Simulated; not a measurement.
# Relaxing an invented BRu₄ structure

These are results of DFT PBE, scalar-relativistic, plane waves, PAW, not measurements. Cutoff 420 eV, Gaussian smearing, Γ-centred meshes. Cell and atoms relax first on a coarse mesh, the cell is then made exact in the group found at 0.06 to 0.08 Å, and last on a converged mesh; the steps can't lower the symmetry of their start. No spin polarisation.

The guess for BRu₄ was proposed by analogy with related compounds (P6_3/mmc, No. 194). Its size is a guess.

```yaml
crystal:
  lattice:
    - [2.72000, 0.00000, 0.00000]
    - [-1.36000, 2.35559, 0.00000]
    - [0.00000, 0.00000, 18.26000]
  atoms:
    - { symbol: B, position: [0.66667, 0.33333, 0.25000] }
    - { symbol: B, position: [0.33333, 0.66667, 0.75000] }
    - { symbol: Ru, position: [0.33333, 0.66667, 0.16800] }
    - { symbol: Ru, position: [0.33333, 0.66667, 0.33200] }
    - { symbol: Ru, position: [0.66667, 0.33333, 0.05600] }
    - { symbol: Ru, position: [0.33333, 0.66667, 0.94400] }
    - { symbol: Ru, position: [0.66667, 0.33333, 0.83200] }
    - { symbol: Ru, position: [0.66667, 0.33333, 0.66800] }
    - { symbol: Ru, position: [0.33333, 0.66667, 0.55600] }
    - { symbol: Ru, position: [0.66667, 0.33333, 0.44400] }
```

Formation energies are uncorrected and refer to the elements' standard structures at the same level.

Q: What does it relax into?

A: The symmetry stays P6_3/mmc (No. 194). The volume per atom grows by 5.8 %, from 11.7 to 12.4 Å³. The shortest distance goes from 2.17 Å (B–Ru) to 2.15 Å (B–Ru). Conventional cell: a = 2.773 Å, c = 18.585 Å. B is surrounded by 6 Ru at 2.15 Å; Ru on its first site is surrounded by 3 B at 2.15 Å and 10 Ru at 2.67–2.87 Å; Ru on its second site is surrounded by 12 Ru at 2.67–2.77 Å.

```cif
data_structure
_symmetry_space_group_name_H-M 'P6_3/mmc'
_symmetry_Int_Tables_number 194
_cell_length_a 2.7733
_cell_length_b 2.7733
_cell_length_c 18.5849
_cell_angle_alpha 90.000
_cell_angle_beta 90.000
_cell_angle_gamma 120.000
_cell_volume 123.79
loop_
_atom_site_label
_atom_site_type_symbol
_atom_site_symmetry_multiplicity
_atom_site_Wyckoff_symbol
_atom_site_fract_x
_atom_site_fract_y
_atom_site_fract_z
_atom_site_occupancy
B1 B 2 d 0.66667 0.33333 0.25000 1
Ru1 Ru 4 f 0.33333 0.66667 0.17266 1
Ru2 Ru 4 f 0.66667 0.33333 0.05747 1
```

Q: How does it come out in energy, and is it a metal?

A: The formation energy is −0.08 eV/atom and the gap on the 12×12×2 mesh of the 10-atom cell is 0 eV (a metal).

A negative formation energy is needed for stability but isn't enough: competing phases decide.

The last run used Gaussian smearing of 0.10 eV. A later test with randomly moved atoms came back to the same energy, though modes that don't fit the test's cell weren't probed.

Wall times with 10 atoms in the input, where recorded: PBE single point, 8.3 s; PBE cell relaxation (2 runs), 16 to 64 s each. They ran on one thread of Intel Xeon 6975P-C (Granite Rapids). Launch command: `dft run input.yaml --threads 1 --pin off --max-ram 2560MiB --backend cpu --events-out ev --progress --plain --runs-dir out`. This isn't a like-for-like benchmark. The hosts were shared, so the times are rough. The program was a development build.
